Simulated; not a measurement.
Theory: DFT PBE, scalar-relativistic, plane waves, PAW. Cutoff 420 eV, Γ-centred meshes of about 0.25 Å⁻¹ or finer for metals and 0.3 Å⁻¹ for insulators (2π included), Gaussian smearing. No spin polarisation.

These are static total energies at zero pressure.

Two forms of HfSi2B4 were relaxed alike.

1.

Space group Pmmm (No. 47). a = 3.180 Å, b = 4.602 Å, c = 5.267 Å, α = 90.00°, β = 90.00°, γ = 90.00°
| atom | site | symmetry | x | y | z |
| --- | --- | --- | --- | --- | --- |
| Hf | 1b | mmm | 0.5000 | 0.0000 | 0.0000 |
| Si | 2t | mm2 | 0.5000 | 0.5000 | 0.7510 |
| B | 4u | m.. | 0.0000 | 0.8085 | 0.6674 |

2.

Space group Cm (No. 8). a = 6.411 Å, b = 4.919 Å, c = 6.101 Å, α = 90.00°, β = 116.11°, γ = 90.00°
```
atom  site  symmetry       x       y       z
  Hf    2a         m  0.2838  0.5000  0.5737
  Si    4b         1  0.0601  0.7372  0.0749
   B    2a         m  0.1390  0.0000  0.3477
   B    4b         1  0.2127  0.8101  0.8573
   B    2a         m  0.1738  0.0000  0.6186
```

Question: Which is lower in energy, and by how much?

Answer: Cell 2 is lower, by 9 meV/atom. Cell 1 has space group Pmmm (No. 47), 11.0 Å³/atom and no gap on its mesh; cell 2 has space group Cm (No. 8), 12.3 Å³/atom and no gap. Counting B or Si atoms around Hf (for each partner element, those within 1.25 times its shortest distance or 1.15 times the sum of covalent radii, where it is the nearest in units of that sum or under 1.3), cell 1 has Hf 12 and cell 2 has Hf 13. Cell 1 holds B–B units of three or more atoms (shortest 1.76 Å); cell 2 holds Si–Si pairs (shortest 2.33 Å) and B–B units of three or more atoms (shortest 1.57 Å). The lower one is the more open, so pressure narrows the difference. Even the lower one lies +0.07 eV/atom against the reference forms of the elements (uncorrected), so neither is stable at this level. In cell 1, around Hf lie 8 B at 2.52 Å, 4 Si at 2.65 Å and 2 Hf at 3.18 Å; Si has 4 B at 2.18 Å, 2 Si at 2.62–2.64 Å and 2 Hf at 2.65 Å; B has 2 B at 1.76 Å, 2 Si at 2.18 Å, 1 B at 2.49 Å and 2 Hf at 2.52 Å. In cell 2, Hf has 9 B at 2.39–2.77 Å, 4 Si at 2.97–3.06 Å and 1 B at 3.14 Å; Si has 3 B at 1.99–2.04 Å, 1 Si at 2.33 Å, 1 Si at 2.59 Å, 3 B at 2.92–3.03 Å and 2 Hf at 2.97–3.06 Å; around B on a site of symmetry m lie 1 B at 1.57 Å, 2 Si at 1.99 Å, 2 Hf at 2.77 Å, 2 B at 3.08 Å and 1 Hf at 3.14 Å; 2 more sites not described. Both come from trial cells of a structure search, whose lowest cell (P6/mmm, 11.1 Å³/atom) lies 32 meV/atom below the lower of the two.

For metals, differences of a few meV/atom aren't resolved. These runs have no spin–orbit coupling, which can matter for Hf. With atoms moved at random, cell 1 (by 42 meV/atom) fell into a lower structure. Cell 2 had no clear such test and can be a saddle point. Some types were kept out of the candidates beforehand, so the set may lack a known form.

Run times: 3 of the runs behind this (PBE cell relaxation; inputs of 7 atoms) took 37 s to 4 min of wall time each, on one thread of Intel Xeon Platinum 8259CL (Skylake/Cascade Lake). Launch command: `dft run input.yaml --threads 1 --pin off --max-ram 2560MiB --backend cpu --events-out ev --progress --plain --runs-dir out`. The hosts were shared with other jobs. The program was a development build.
